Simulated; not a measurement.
What a change of settings does to a run on CsCl

The cell was built from the zincblende type and relaxed in the same program; it needn't be a known or the stable phase. The listed cell was then made from it by scaling, straining or moving an atom.

First run: DFT, PBE, PAW with the program's default frozen-core files, scalar-relativistic.

Command: `dft run input.yaml --threads 1 --pin off --max-ram 2048MiB --backend cpu --events-out ev --progress --plain --runs-dir out` The run took 10 s on 1 thread of Arm Neoverse V2, with other jobs on the host.

```yaml
crystal:
  lattice:
    - [0.0, 3.936135724, 3.936135724]
    - [3.936135724, 0.0, 3.936135724]
    - [3.936135724, 3.936135724, 0.0]
  atoms:
    - { symbol: Cs, position: [0.0, 0.0, 0.0] }
    - { symbol: Cl, position: [0.25, 0.25, 0.25] }
kpoints:
  mp_grid: { grid: [10, 10, 10] }
scf:
  occupations: { method: fermi_dirac, width: 0.03 }
hamiltonian:
  xc: pbe
  pseudopotentials: { kind: paw }
output:
  forces: true
  stress: true
  eigenvalues: true
  efg: { contact_densities: true }
  write_density: true
  write_potential: true
  elf: true
  volumetric_format: npy
```

Result: converged; pressure -0.15 GPa; gap on the k mesh 4.30 eV; 6 SCF iterations.

No spin–orbit coupling, which matters for the heavy atoms here.

The input is then changed:

```diff
@@ -8,10 +8,11 @@
     - { symbol: Cl, position: [0.25, 0.25, 0.25] }
 kpoints:
-  mp_grid: { grid: [10, 10, 10] }
+  mp_grid: { grid: [8, 8, 8] }
 scf:
   occupations: { method: fermi_dirac, width: 0.03 }
+  mixing: { algorithm: anderson, beta: 0.5, ndim: 4 }
 hamiltonian:
   xc: pbe
-  pseudopotentials: { kind: paw }
+  pseudopotentials: { kind: paw_fr }
 output:
   forces: true
@@ -19,7 +20,6 @@
   eigenvalues: true
   efg: { contact_densities: true }
-  write_density: true
-  write_potential: true
-  elf: true
-  volumetric_format: npy
+magnetization:
+  noncollinear: true
+  spin_orbit: true
```

Task: Predict the outcome of the changed run.

Result: It converged; pressure -0.15 GPa; gap on the k mesh 4.26 eV; 9 SCF iterations.

The results part of its log:

```
SCF 1 converged in 9 iterations: F = -6758.322141 eV  dr2 = 3.00e-8
  greatest PAW one-centre occupation: 0.925 electrons in one spin orbital (limit 2), on the Cs atom at site 0 (counted from 0), in its partial waves of l = 0
SCF converged after 9 iterations
Stability not checked: this state was not tested for a lower state beside it, because the mixer in use, unlike msr1, does not test its closes by its own steps (another_mixer; see scf.mixing.algorithm and scf.lower_state_search)
Magnetization: |M| = 0.0000 μB,  M = (+0.0000, +0.0000, +0.0000) μB
Absolute magnetization: 0.0000 μB (∫|m|)
  site 0: m = (+0.0000, +0.0000, +0.0000) μB, |m| = 0.0000 μB  (R = 1.41 Å)
  site 1: m = (+0.0000, +0.0000, +0.0000) μB, |m| = 0.0000 μB  (R = 1.41 Å)
Free energy (F): -6758.322141 eV
Harris-Foulkes:  -6758.322141 eV  (|F-HF|=8.05e-8)
Internal energy: -6758.322141 eV  (E = F + TS)
E sigma→0 (E₀):  -6758.322141 eV
Fermi energy:    1.364321 eV
--- Per-component energies (eV) ---
  E_band       = -113.220048
  E_kinetic    = 303.909035
  E_local      = -733.256295  (includes V_loc(G=0)·N_el)
  E_nonlocal   = 58.445841
  E_hartree    = 262.432341
  E_xc         = -282.160756
  E_vxc        = -249.332034  (∫ρ·V_xc dr)
  E_paw        = -5730.160562  (= ΣΔE_a)
  E_vpaw       = -17.848762  (= ΣTr[D̂ρ^β])
  E_aug_tail   = 0.000089  (compensation charges beyond the density's cutoff)
  E_ewald      = -637.531833
  E_smearing   = -0.000000  (= −TS)
  E_closure    = 0.000000  (closes the sum)
  Σ components = -6758.322141   (vs F -6758.322141, Δ=0.00e0)
--- Forces (eV/Å), atoms counted from 1 ---
  atom   1  Cs     0.00000000    -0.00000000    -0.00000000
  atom   2  Cl    -0.00000000     0.00000000     0.00000000
  max |Σ_I F_I| component: 5.44e-17 eV/Å
--- Stress (GPa, compression-positive) ---
       -0.153448       0.000000      -0.000000
       -0.000000      -0.153448       0.000000
       -0.000000       0.000000      -0.153448
  P = ⅓ Tr σ = -0.1534 GPa (-1.534 kbar)
--- PAW observables at the nuclei: V_zz in 10²¹ V/m², potentials from the cell's mean, atoms counted from 1 ---
  atom   1  Cs V_zz =    +0.000000   η = 0.0000   by run symmetry: forbidden
            electrostatic potential = -9379.655091 V   contact ρ = 1907333.076398 e/Å³
  atom   2  Cl V_zz =    -0.000000   η = 0.0000   by run symmetry: forbidden
            electrostatic potential = -1772.012801 V   contact ρ = 24096.476119 e/Å³
--- Band table (eV; the first three rows and the last of 29) ---
  k-point 0: bands = ["-20.0439", "-20.0439", "-12.6437", "-12.6437", "-8.0018", "-8.0018", "-6.3836", "-6.3836", "-6.3836", "-6.3836", "-1.1596", "-1.1596", "-1.0343", "-1.0343", "-1.0343", "-1.0343", "3.4311", "3.4311", "6.8073", "6.8073", "6.8073", "6.8073", "7.4453", "7.4453"]
  k-point 1: bands = ["-20.0426", "-20.0426", "-12.6501", "-12.6501", "-8.0037", "-8.0037", "-6.3892", "-6.3892", "-6.3889", "-6.3889", "-1.1499", "-1.1499", "-1.0379", "-1.0379", "-1.0197", "-1.0193", "3.6330", "3.6330", "6.6265", "6.6527", "6.6527", "6.6675", "7.2768", "7.2768"]
  k-point 2: bands = ["-20.0392", "-20.0392", "-12.6657", "-12.6657", "-8.0085", "-8.0085", "-6.4026", "-6.4026", "-6.4023", "-6.4023", "-1.1241", "-1.1241", "-1.0358", "-1.0358", "-0.9846", "-0.9840", "4.1504", "4.1504", "6.4756", "6.5042", "6.5042", "6.5168", "6.8607", "6.8607"]
  k-point 28: bands = ["-20.0313", "-20.0313", "-12.7045", "-12.6985", "-8.0706", "-7.9718", "-6.5129", "-6.4911", "-6.4182", "-6.3062", "-1.1684", "-1.0901", "-0.9945", "-0.9239", "-0.8934", "-0.8311", "5.0737", "5.1325", "5.4161", "5.4443", "7.1051", "7.1094", "7.4317", "7.4588"]
```
